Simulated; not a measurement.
# GeF2: the band gap up the ladder of functionals

One table from this session's results is given with a row withheld; the runs are named, their logs left out.

The runs shown are made with an electronic-structure code. PAW datasets, plane waves. No spin polarisation. The prototype was imposed, so other structures may be more stable.

## The structure to begin with

The cell was relaxed beforehand with r2SCAN.

The sheet's in-plane cell has a = 3.570 Å, b = 3.570 Å (γ = 120.0°), and its outermost atoms lie 1.89 Å apart along the normal. Around Ge lie 6 F at 2.27 Å; around F lie 3 Ge at 2.27 Å.

The structure in full:

```
CELL_PARAMETERS angstrom
3.57002 0.00000 0.00000
-1.78501 3.09173 0.00000
0.00000 0.00000 27.73327
ATOMIC_POSITIONS crystal
Ge 0.00000 0.00000 0.32452
F 0.33333 0.66667 0.35865
F 0.66667 0.33333 0.29039
```
Two periodic directions, a and b.

The first run:

Input file input.yaml:

```yaml
crystal:
  lattice:
    - [3.570024125, 0.0, 0.0]
    - [-1.7850120625, 3.0917315843, 0.0]
    - [0.0, 0.0, 27.7332682144]
  atoms:
    - { symbol: Ge, position: [0.0, 0.0, 0.3245199928] }
    - { symbol: F, position: [0.3333333333, 0.6666666667, 0.358649202] }
    - { symbol: F, position: [0.6666666667, 0.3333333333, 0.2903907836] }
  periodic: [true, true, false]
kpoints:
  mp_grid: { grid: [12, 12, 1] }
  band_path:
    path:
      - [0, 0, 0]
      - [0.5, 0, 0]
      - [0.3333333333333, 0.3333333333333, 0]
      - [0, 0, 0]
    npoints: 10
hamiltonian:
  xc: pbe
scf:
  occupations: { method: fermi_dirac, width: 0.02 }
  n_extra_bands: 4
output:
  forces: true
  stress: true
  eigenvalues: true
```

Command:

```
$ dft run input.yaml --threads 2 --pin off --max-ram 20275MiB --backend cpu --events-out ev --progress --plain --runs-dir out
```

Steps of the session up to this table: PBE band path; r2SCAN at the same geometry; Single point with HSE06; PBE+SOC at the same geometry; PBE0 at the same geometry; Single point with LDA; HSE06+SOC at the same geometry; r2SCANh; Single point with Hartree-Fock.

One table of the session follows, with a row left open; its other results are not shown here.

```
       level  gap (eV)
         PBE      2.60
      r2SCAN      2.86
       HSE06      3.79
     PBE+SOC      2.59
        PBE0      4.55
         LDA         ?
   HSE06+SOC      3.79
     r2SCANh      3.61
Hartree-Fock     10.32
```

**Question.** Estimate the row for LDA.

**Answer.** gap (eV): 2.55. In the column «gap (eV)» it is the lowest.

Meshes: PBE 12×12×1, r2SCAN 12×12×1, HSE06 6×6×1, PBE+SOC 12×12×1, PBE0 6×6×1, LDA 12×12×1, HSE06+SOC 6×6×1, r2SCANh 6×6×1, Hartree-Fock 6×6×1

What this shows: LDA gives the least gap, 2.55 eV, and Hartree-Fock the largest, 10.32 eV. Against HSE06, PBE is short by 1.19 eV, at 69 % of it, and r2SCAN 75 %. PBE0 lies 0.76 eV above HSE06, which differs from it by screening the long-range exchange.

Limits of these values: Warnings in the runs' records: xc potential rough in thin density, stress exchange threshold loose, stress scf threshold loose.

Timing: 9 timed runs behind this (inputs of 3 atoms) took 2.8 to 85 s of wall time each (median 44 s), on 2 threads of AMD EPYC 7R13 (Zen 3), plus one NVIDIA H100 GPU for 6 of the runs. Among them: LDA single point, 2.8 s on 2 threads; PBE band structure, 3.9 s on 2 threads; r2SCAN single point, 8.8 s on 2 threads; HSE06 single point, 44 s on one NVIDIA H100 GPU, with 2 threads; PBE0 single point, 49 s on one NVIDIA H100 GPU, with 2 threads; r2SCANh single point, 62 s on one NVIDIA H100 GPU, with 2 threads. The times give a sense of scale, and aren't a controlled comparison. The hosts were shared, and the program was a development build.
